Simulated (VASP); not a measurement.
## CdTe (strained zincblende), PBE single-point calculation: the unnamed code's output and VASP's

```
Cd Te
1.0
    -0.04038    3.27237    3.27237
     3.27237   -0.04038    3.27237
     3.27237    3.27237   -0.04038
Cd Te
1 1
Cartesian
  -0.0078 -0.0078 -0.0078
  1.6339 1.6339 1.6339
```

The unnamed code printed

```
SCF 1 converged in 6 iterations: F = -15235.329954 eV  dr2 = 8.56e-9
  greatest PAW one-centre occupation: 1.000 electrons in one spin orbital (limit 2), on the Cd atom at site 0 (counted from 0), in its partial waves of l = 0
NSCF: frozen V_eff on 6 k-points
SCF converged after 6 iterations
Free energy (F): -15235.329954 eV
Harris-Foulkes:  -15235.329954 eV  (|F-HF|=3.90e-8)
Internal energy: -15235.329954 eV  (E = F + TS)
E sigma→0 (E₀):  -15235.329954 eV
Fermi energy:    7.146786 eV
--- Per-component energies (eV) ---
  E_band       = -809.066706
  E_kinetic    = 684.844519
  E_local      = -5522.645421  (includes V_loc(G=0)·N_el)
  E_nonlocal   = -276.736255
  E_hartree    = 2775.761293
  E_xc         = -300.626051
  E_vxc        = -325.218635  (∫ρ·V_xc dr)
  E_paw        = -8746.017106  (= ΣΔE_a)
  E_vpaw       = -920.836030  (= ΣTr[D̂ρ^β])
  E_aug_tail   = -0.000174  (compensation charges beyond the density's cutoff)
  E_ewald      = -3849.910760
  E_smearing   = -0.000000  (= −TS)
  E_closure    = -0.000000  (closes the sum)
  Σ components = -15235.329954   (vs F -15235.329954, Δ=0.00e0)
--- Forces (eV/Å), atoms counted from 1 ---
  atom   1  Cd    -0.00051946    -0.00051946    -0.00051946
  atom   2  Te     0.00051390     0.00051390     0.00051390
  max |Σ_I F_I| component: 5.56e-6 eV/Å
--- Stress (GPa, compression-positive) ---
        0.562126       0.225201       0.225201
        0.225201       0.562126       0.225201
        0.225201       0.225201       0.562126
  P = ⅓ Tr σ = 0.5621 GPa (5.621 kbar)
--- Band table (eV; the first three rows and the last of 32) ---
  k-point 0: bands = ["-95.2057", "-56.2681", "-56.2681", "-56.2680", "-29.1106", "-29.1106", "-29.1062", "-29.1018", "-29.1018", "-4.1041", "-1.3235", "-1.3235", "-1.3209", "-1.0960", "-1.0960", "6.7778", "6.7778", "6.8596", "7.4333", "11.3996", "11.3996", "11.5621"]
  k-point 1: bands = ["-95.2057", "-56.2681", "-56.2681", "-56.2680", "-29.1106", "-29.1106", "-29.1061", "-29.1018", "-29.1018", "-4.0158", "-1.3071", "-1.3057", "-1.2450", "-1.0973", "-1.0964", "5.1117", "6.5759", "6.6500", "8.5575", "11.4945", "11.7277", "11.8471"]
  k-point 2: bands = ["-95.2057", "-56.2681", "-56.2681", "-56.2680", "-29.1107", "-29.1104", "-29.1060", "-29.1018", "-29.1017", "-3.8395", "-1.2787", "-1.2783", "-1.0950", "-1.0922", "-0.9961", "3.4005", "6.2339", "6.3044", "8.7094", "12.0504", "12.0895", "12.9156"]
  k-point 31: bands = ["-95.2057", "-56.2681", "-56.2681", "-56.2681", "-29.1105", "-29.1105", "-29.1062", "-29.1016", "-29.1016", "-3.7414", "-1.2677", "-1.2677", "-1.0867", "-1.0867", "-0.7602", "2.6892", "6.0500", "6.0500", "8.4614", "11.9525", "11.9525", "13.8018"]
```

The two codes use different PAW datasets and cutoffs. VASP's cell holds 18 valence electrons and the unnamed code's 36. The unnamed code's stress includes a Pulay correction; VASP's doesn't.

Problem. What does VASP give for the same cell and level of theory?

Solution. gap between bands v and c 0.57 eV; least direct gap 0.57 eV; pressure 0.7 GPa.

From OUTCAR

```
k-points           NKPTS =     32   k-points in BZ     NKDIM =     32   number of bands    NBANDS=     16

   NELECT =      18.0000    total number of electrons

   dimension x,y,z NGX =    36 NGY =   36 NGZ =   36
   dimension x,y,z NGXF=    72 NGYF=   72 NGZF=   72

  energy-cutoff  :      520.00
  volume of cell :       71.38
      direct lattice vectors                 reciprocal lattice vectors
    -0.040384629  3.272370039  3.272370039    -0.149994678  0.151868907  0.151868907
     3.272370039 -0.040384629  3.272370039     0.151868907 -0.149994678  0.151868907
     3.272370039  3.272370039 -0.040384629     0.151868907  0.151868907 -0.149994678

 k-points in reciprocal lattice and weights: KPOINTS created by Atomic Simulation Env
   0.00000000  0.00000000  0.00000000       0.005
   0.16666667  0.00000000 -0.00000000       0.028
   0.33333333 -0.00000000 -0.00000000       0.028
   0.50000000 -0.00000000 -0.00000000       0.014
   0.16666667  0.16666667 -0.00000000       0.028
   0.33333333  0.16666667 -0.00000000       0.056
   0.50000000  0.16666667 -0.00000000       0.056
  -0.33333333  0.16666667  0.00000000       0.056
   ...

 E-fermi :   2.2684

 k-point     1 :       0.0000    0.0000    0.0000
  band No.  band energies     occupation
      1      -8.9812      2.00000
      2      -6.2095      2.00000
      3      -6.2095      2.00000
      4      -6.2070      2.00000
      5      -5.9825      2.00000
      6      -5.9825      2.00000
      7       1.9004      2.00000
      8       1.9004      2.00000
      9       1.9828      2.00000
     10       2.5536      0.00000
     11       6.5075      0.00000
     12       6.5075      0.00000
     13       6.6691      0.00000
     14       9.3291      0.00000
     15      11.2010      0.00000
     16      11.2010      0.00000

 k-point     2 :       0.1667    0.0000   -0.0000
  band No.  band energies     occupation
      1      -8.8930      2.00000
      2      -6.1932      2.00000
      3      -6.1918      2.00000
      4      -6.1310      2.00000
      5      -5.9838      2.00000
      6      -5.9830      2.00000
      7       0.2296      2.00000
      8       1.6980      2.00000
      9       1.7726      2.00000
     10       3.6794      0.00000
     11       6.6124      0.00000
     12       6.8355      0.00000
     13       6.9545      0.00000
     14      10.3008      0.00000
     15      10.3460      0.00000
     16      10.4498      0.00000

 k-point     3 :       0.3333   -0.0000   -0.0000
  band No.  band energies     occupation
      1      -8.7172      2.00000
      2      -6.1650      2.00000
      3      -6.1645      2.00000
      4      -5.9815      2.00000
      5      -5.9787      2.00000
      6      -5.8820      2.00000
      7      -1.4835      2.00000
      8       1.3555      2.00000
      9       1.4262      2.00000
     10       3.8277      0.00000
     11       7.1556      0.00000
     12       7.1946      0.00000
     13       8.0471      0.00000
     14      10.0203      0.00000
     15      10.6564      0.00000
     16      10.8694      0.00000

 k-point     4 :       0.5000   -0.0000   -0.0000
  band No.  band energies     occupation
      1      -8.6310      2.00000
      2      -6.1545      2.00000
      3      -6.1530      2.00000
      4      -5.9771      2.00000
      5      -5.9731      2.00000
      6      -5.6739      2.00000
      7      -2.2440      2.00000
      8       1.2057      2.00000
      9       1.2746      2.00000
     10       3.7368      0.00000
     11       7.1460      0.00000
     12       7.1680      0.00000
     13       8.9630      0.00000
     14      10.3968      0.00000
     15      11.9630      0.00000
     16      12.2084      0.00000

 k-point     5 :       0.1667    0.1667   -0.0000
  band No.  band energies     occupation
      1      -8.8628      2.00000
      2      -6.1763      2.00000
      3      -6.1760      2.00000
      4      -6.1286      2.00000
      5      -5.9890      2.00000
      6      -5.9759      2.00000
      7       0.2216      2.00000
      8       1.3442      2.00000
      9       1.4200      2.00000
     10       4.2612      0.00000
     11       5.7079      0.00000
     12       7.4096      0.00000
     13       7.4820      0.00000
     14       9.1332      0.00000
     15      11.0070      0.00000
     16      11.4393      0.00000

 k-point     6 :       0.3333    0.1667   -0.0000
  band No.  band energies     occupation
      1      -8.7167      2.00000
      2      -6.1536      2.00000
      3      -6.1451      2.00000
      4      -6.0221      2.00000
      5      -5.9706      2.00000
      6      -5.9045      2.00000
      7      -1.0765      2.00000
      8       0.8826      2.00000
      9       1.0508      2.00000
     10       4.7193      0.00000
     11       5.9390      0.00000
     12       7.6519      0.00000
     13       8.0136      0.00000
     14       9.7155      0.00000
     15      11.6140      0.00000
     16      11.6468      0.00000

 ...

  Total        0.2987320      0.2987320      0.2987320      0.1009689      0.1009689      0.1009689
  in kB        6.7051665      6.7051665      6.7051665      2.2662894      2.2662894      2.2662894
  external PRESSURE =       6.7051665 kB  Pullay stress =       0.0000000 kB

 POSITION                                       TOTAL-FORCE (eV/Angst)
 -----------------------------------------------------------------------------------
      6.49653      6.49653      6.49653        -0.001136     -0.001136     -0.001136
      1.63391      1.63391      1.63391         0.001136      0.001136      0.001136
 -----------------------------------------------------------------------------------
    total drift:                                0.000442      0.000442      0.000442

  FREE ENERGIE OF THE ION-ELECTRON SYSTEM (eV)
  ---------------------------------------------------
  free  energy   TOTEN  =        -4.8025170334 eV

  energy  without entropy=       -4.8025170297  energy(sigma->0) =       -4.80251703
```

Run time: the PBE single point behind this (2 atoms in its input) took 48 s on one MPI rank of Intel Xeon Platinum 8488C. Launch command: `mpirun -np 1 vasp_std`. The host was shared with other jobs, which can slow a run.
